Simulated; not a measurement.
input.yaml

```yaml
crystal:
  lattice:
    - [3.3363744272, 0.0, 0.0]
    - [-1.6681872136, 2.8893850105, 0.0]
    - [0.0, 0.0, 5.2772011254]
  atoms:
    - { symbol: Sc, position: [0.3333333333, 0.6666666667, 0.25], spin: 0.263 }
    - { symbol: Sc, position: [0.6666666667, 0.3333333333, 0.75], spin: 0.263 }
hamiltonian:
  xc: revpbe
  pseudopotentials:
    kind: paw
    paw:
      Sc: "pseudopotentials/Sc.paw"
basis:
  ecutwfc: 420
  fft_grid_basis: typed
kpoints:
  mp_grid: { grid: [18, 18, 10], shift: [0, 0, 0] }
magnetization:
  spin_polarized: true
scf:
  occupations: { method: fermi_dirac, width: 0.05 }
```

Output

```
Engine: dft, aarch64-unknown-linux-gnu
Pseudopotentials: kind: paw
Pseudopotential: Sc, paw, valence charge 11, recommended cutoff 420 eV (normal) 
Functional definition: revPBE
  parameter kappa = 1.245
  parameter beta = 0.06672455060314922
  exchange = pbe_x(kappa = kappa, mu = beta*pi^2/3)
  correlation = pbe_c(beta = beta)
Crystal: 2 atoms, lattice volume = 50.873 Å³
Basis set: ecut = 420 eV, 989 PW (Γ)
Bands: 16, of which v1, the nominal top of the filled ones, is band 11 counted from 1 (10 counted from 0)
Symmetry: 24 space group operations
Space group: P63/mmc (ITA 194), of the structure as read, at distance tolerance 3.7e-5 Å
Magnetic group: BNS 194.263 (UNI 1493), of the structure as read, at distance tolerance 3.7e-5 Å
k-points: 222 of 3240
Non-local potential: Sc, projectors of the file, l = 0: 3, l = 1: 2, l = 2: 3, l = 3: 1
PAW form: soft (Blöchl's): semilocal exchange-correlation on the pseudo side does not see the compensation charge
PAW frozen core: Sc, regenerated for the run's functional, and the local potential with it (the file was generated under x = pbe(κ = 0.804, μ = 0.2195149727645171), c = pbe(β = 0.06672455060314922))
PAW one-centre angular grid: Sc, 590 points (default); XC on 64 Gauss nodes
Initial density: superposition of atomic densities (chi_scale 0.1, normalization cell)
Starting moments: Σ|m| = 0.526 μB on 2 of 2 sites
Initial wavefunctions: pseudopotential atomic-orbital guess
Functional: x = revpbe(κ = 1.245, μ = 0.2195149727645171), c = pbe(β = 0.06672455060314922)
iter 1 solved again at ethr=1.73e-3 eV; its pass at ethr=3.10e-3 eV (dr2=3.81e-1 eV) is discarded
SCF iter   1: F=—  HF=-4278.014477 eV  |F-HF|=—  |Δ(HF+E_count)|=         —  Δρ=1.84e-2 (↑1.84e-2 ↓6.76e-3)  dr2=3.81e-1  dr2_m=2.87e-2  M=0.197 μB ∫|m|=0.197 μB  β_m=0.30  ethr=1.73e-3  ⟨swp⟩=1.0  Hψ=38476  notcnv=0
Mixer restart at iter 1: flushing history
SCF iter   2: F=—  HF=-4277.902318 eV  |F-HF|=—  |Δ(HF+E_count)|=   1.12e-1  Δρ=1.27e-2 (↑1.27e-2 ↓5.25e-3)  dr2=1.89e-1  dr2_m=1.42e-2  M=0.199 μB ∫|m|=0.199 μB  β_m=0.63  ethr=1.73e-3  ⟨swp⟩=2.0  Hψ=9049  notcnv=0
SCF iter   3: F=—  HF=-4277.842636 eV  |F-HF|=—  |Δ(HF+E_count)|=   5.97e-2  Δρ=1.20e-3 (↑1.20e-3 ↓1.16e-3)  dr2=1.88e-3  dr2_m=5.13e-5  M=0.202 μB ∫|m|=0.202 μB  β_m=0.75  ethr=8.59e-4  ⟨swp⟩=3.0  Hψ=13293  notcnv=0
SCF iter   4: F=—  HF=-4277.848809 eV  |F-HF|=—  |Δ(HF+E_count)|=   6.17e-3  Δρ=2.31e-4 (↑2.31e-4 ↓1.69e-4)  dr2=2.25e-5  dr2_m=1.23e-5  M=0.212 μB ∫|m|=0.212 μB  β_m=0.87  ethr=8.56e-6  ⟨swp⟩=3.0  Hψ=14223  notcnv=0
SCF iter   5: F=—  HF=-4277.849004 eV  |F-HF|=—  |Δ(HF+E_count)|=   1.95e-4  Δρ=2.05e-4 (↑2.05e-4 ↓1.62e-4)  dr2=4.76e-6  dr2_m=1.49e-5  M=0.226 μB ∫|m|=0.226 μB  β_m=0.94  ethr=1.02e-7  ⟨swp⟩=2.0  Hψ=8543  notcnv=0
SCF iter   6: F=—  HF=-4277.849089 eV  |F-HF|=—  |Δ(HF+E_count)|=   8.50e-5  Δρ=2.05e-4 (↑2.05e-4 ↓2.03e-4)  dr2=8.03e-8  dr2_m=1.93e-5  M=0.247 μB ∫|m|=0.247 μB  β_m=0.97  ethr=2.16e-8  ⟨swp⟩=2.0  Hψ=11741  notcnv=0
SCF iter   7: F=-4277.849571 eV  HF=-4277.849530 eV  |F-HF|=4.13e-5  |Δ(HF+E_count)|=   4.41e-4  Δρ=2.63e-4 (↑2.63e-4 ↓2.38e-4)  dr2=3.32e-6  dr2_m=2.85e-5  M=0.348 μB ∫|m|=0.348 μB  β_m=0.76  ethr=3.65e-10  ⟨swp⟩=4.3  Hψ=18922  notcnv=0
SCF iter   8: F=-4277.850505 eV  HF=-4277.850452 eV  |F-HF|=5.31e-5  |Δ(HF+E_count)|=   9.22e-4  Δρ=2.87e-4 (↑2.75e-4 ↓2.87e-4)  dr2=3.60e-6  dr2_m=3.56e-5  M=0.517 μB ∫|m|=0.517 μB  β_m=0.85  ethr=3.65e-10  ⟨swp⟩=4.4  Hψ=19546  notcnv=0
SCF iter   9: F=-4277.848915 eV  HF=-4277.848896 eV  |F-HF|=1.86e-5  |Δ(HF+E_count)|=   1.56e-3  Δρ=1.57e-4 (↑1.57e-4 ↓1.51e-4)  dr2=6.83e-7  dr2_m=1.09e-5  M=0.192 μB ∫|m|=0.192 μB  β_m=0.33  ethr=3.65e-10  ⟨swp⟩=4.1  Hψ=20560  notcnv=0  recentre
SCF iter  10: F=-4277.851427 eV  HF=-4277.851400 eV  |F-HF|=2.64e-5  |Δ(HF+E_count)|=   2.50e-3  Δρ=1.23e-4 (↑1.01e-4 ↓1.23e-4)  dr2=1.17e-5  dr2_m=2.68e-6  M=0.730 μB ∫|m|=0.730 μB  β_m=0.88  ethr=3.65e-10  ⟨swp⟩=4.9  Hψ=23529  notcnv=0
SCF iter  11: F=-4277.849717 eV  HF=-4277.849271 eV  |F-HF|=4.46e-4  |Δ(HF+E_count)|=   2.13e-3  Δρ=1.09e-3 (↑1.09e-3 ↓9.93e-4)  dr2=2.51e-4  dr2_m=4.64e-4  M=0.999 μB ∫|m|=0.999 μB  β_m=0.88  ethr=3.65e-10  ⟨swp⟩=4.4  Hψ=21940  notcnv=0  recentre
SCF iter  12: F=-4277.851452 eV  HF=-4277.851448 eV  |F-HF|=3.67e-6  |Δ(HF+E_count)|=   2.18e-3  Δρ=1.09e-4 (↑6.65e-5 ↓1.09e-4)  dr2=7.51e-6  dr2_m=1.72e-6  M=0.744 μB ∫|m|=0.744 μB  β_m=0.70  ethr=3.65e-10  ⟨swp⟩=4.3  Hψ=20746  notcnv=0
SCF iter  13: F=-4277.851473 eV  HF=-4277.851467 eV  |F-HF|=6.46e-6  |Δ(HF+E_count)|=   1.84e-5  Δρ=9.99e-5 (↑2.29e-5 ↓9.99e-5)  dr2=4.95e-6  dr2_m=1.17e-6  M=0.758 μB ∫|m|=0.758 μB  β_m=0.55  ethr=3.65e-10  ⟨swp⟩=3.0  Hψ=14076  notcnv=0
SCF iter  14: F=-4277.851476 eV  HF=-4277.851471 eV  |F-HF|=4.65e-6  |Δ(HF+E_count)|=   4.15e-6  Δρ=1.02e-4 (↑2.41e-5 ↓1.02e-4)  dr2=6.14e-6  dr2_m=9.02e-7  M=0.760 μB ∫|m|=0.760 μB  β_m=0.53  ethr=3.65e-10  ⟨swp⟩=2.1  Hψ=12334  notcnv=0
SCF iter  15: F=-4277.851482 eV  HF=-4277.851481 eV  |F-HF|=7.38e-7  |Δ(HF+E_count)|=   1.03e-5  Δρ=5.81e-5 (↑5.81e-5 ↓5.66e-5)  dr2=4.86e-6  dr2_m=5.51e-7  M=0.767 μB ∫|m|=0.767 μB  β_m=0.05  ethr=3.65e-10  ⟨swp⟩=3.8  Hψ=17400  notcnv=0
SCF iter  16: F=-4277.851467 eV  HF=-4277.851463 eV  |F-HF|=3.90e-6  |Δ(HF+E_count)|=   1.80e-5  Δρ=7.66e-5 (↑7.32e-5 ↓7.66e-5)  dr2=9.51e-7  dr2_m=2.36e-6  M=0.803 μB ∫|m|=0.803 μB  β_m=0.61  ethr=3.65e-10  ⟨swp⟩=3.9  Hψ=17531  notcnv=0  recentre
SCF iter  17: F=-4277.851484 eV  HF=-4277.851484 eV  |F-HF|=3.03e-7  |Δ(HF+E_count)|=   2.07e-5  Δρ=1.22e-5 (↑1.22e-5 ↓1.17e-5)  dr2=5.10e-9  dr2_m=6.51e-8  M=0.772 μB ∫|m|=0.772 μB  β_m=0.81  ethr=3.65e-10  ⟨swp⟩=3.7  Hψ=17194  notcnv=0
SCF iter  18: F=-4277.851485 eV  HF=-4277.851485 eV  |F-HF|=1.45e-8  |Δ(HF+E_count)|=   9.59e-7  Δρ=2.90e-6 (↑2.90e-6 ↓2.88e-6)  dr2=5.09e-10  dr2_m=3.75e-9  M=0.777 μB ∫|m|=0.777 μB  β_m=0.90  ethr=2.32e-11  ⟨swp⟩=3.2  Hψ=14575  notcnv=0
SCF iter  19: F=-4277.851485 eV  HF=-4277.851485 eV  |F-HF|=2.11e-10  |Δ(HF+E_count)|=   3.01e-8  Δρ=3.91e-7 (↑3.91e-7 ↓3.68e-7)  dr2=6.20e-11  dr2_m=5.33e-11  M=0.776 μB ∫|m|=0.777 μB  β_m=0.95  ethr=2.31e-12  ⟨swp⟩=2.9  Hψ=13393  notcnv=0
SCF iter  20: F=-4277.851485 eV  HF=-4277.851485 eV  |F-HF|=2.55e-11  |Δ(HF+E_count)|=  3.81e-10  Δρ=1.94e-7 (↑1.94e-7 ↓1.62e-7)  dr2=2.52e-11  dr2_m=9.01e-12  M=0.777 μB ∫|m|=0.777 μB  ethr=1.00e-12  ⟨swp⟩=1.0  Hψ=20410  notcnv=0
SCF 1 converged in 20 iterations: F = -4277.851485 eV  dr2 = 2.52e-11
at 7 of the mixer's solves, the last at iteration 15, it left a direction of its history that read negative out of its fit and stepped the other way along it
SCF converged after 20 iterations
Magnetization: 0.7765 μB (11.3883 up, 10.6117 down)
Absolute magnetization: 0.7766 μB (∫|ρ↑−ρ↓|, with the PAW one-centre terms)
Spin contamination: 0.0054 ħ² per cell (⟨S²⟩ above its minimum at these occupations)
Per-site moments (μB) at R_I (Å): [(0.24899669812749542, 1.3475989074218901), (0.24899669812749547, 1.3475989074218901)]
Free energy (F): -4277.851485 eV
Harris-Foulkes:  -4277.851485 eV  (|F-HF|=2.55e-11)
Internal energy: -4277.821825 eV  (E = F + TS)
E sigma→0 (E₀):  -4277.836655 eV
Entropy (-TS):   -0.029660 eV (-14.830 meV/atom)
Fermi energy:    8.994799 eV
--- Per-component energies (eV) ---
  E_band       = -345.982193
  E_kinetic    = 519.776510
  E_local      = -1710.728273  (includes V_loc(G=0)·N_el)
  E_nonlocal   = 164.531393
  E_hartree    = 584.325520
  E_xc         = -208.322532
  E_vxc        = -257.195108  (∫ρ·V_xc dr)
  E_paw        = -1916.490436  (= ΣΔE_a)
  E_vpaw       = -231.018012  (= ΣTr[D̂ρ^β])
  E_aug_tail   = 0.000022  (compensation charges beyond the density's cutoff)
  E_ewald      = -1710.838326
  E_core_change = -0.075702  (= ΣΔE_core)
  E_smearing   = -0.029660  (= −TS)
  E_closure    = -0.000000  (closes the sum)
  Σ components = -4277.851485   (vs F -4277.851485, Δ=0.00e0)
```

The run behind this (2 atoms in its input) needed 12 s of wall time on 4 threads (processor not recorded). The program was a development build.
